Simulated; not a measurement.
## What DFT gives for SnHgO2

```
CELL_PARAMETERS angstrom
4.46363 0.00000 0.00000
2.25659 -3.84287 0.00000
0.00000 0.00000 19.69168
ATOMIC_POSITIONS crystal
O 0.80046 0.75334 0.56835
Sn 0.12810 0.11732 0.47452
Hg 0.78180 0.79732 0.43165
O 0.46743 0.44856 0.51761
```

Single point with r2SCAN, dipole correction along c, no spin polarisation. Cutoff 500 eV, PAW datasets, 5×5×1 (shifted by 0.5, 0.5, 0 steps) k mesh, fermi-dirac filling (width 0.1 eV).

**Contacts.** Sn–Hg at 2.65 Å: least valence density 0.40 e/Å³ and ELF 0.33 there. O–O at 2.66 Å: least valence density 0.11 e/Å³ and ELF 0.06 there. Sn–O at 2.68 Å: least valence density 0.21 e/Å³ and ELF 0.23 there. These are pseudo-fields; inside the PAW spheres they differ from the all-electron ones.
**Electronic structure.** Counting bands on this mesh leaves a gap of 0.13 eV, but it is narrow, so a finer mesh and a narrower smearing would have to settle it.
**Forces.** The largest is on Sn2: 3.39 eV/Å, components (-0.33, -0.37, 3.35). It makes 117° with the line to a nearest neighbour, Hg3 at 2.65 Å.
**Charges.** Bader charges in e: Sn +1.26, Hg -0.09, O -0.75 to -0.41. In the mean Sn gives up most and O takes most.

Origin: a slab in vacuum, so it need not be a known compound. Caveats: the exchange-correlation potential is rough where the density is thin; many states at the Fermi level without spin polarisation, so a magnetic state may lie lower; the k mesh is coarse if the cell is a metal; atoms or cell far from equilibrium; the gap is not wide against the smearing; stress is the mean over slab and vacuum.

The run behind this (4 atoms in its input) took 75 s on 2 threads (processor not recorded). The program was a development build.
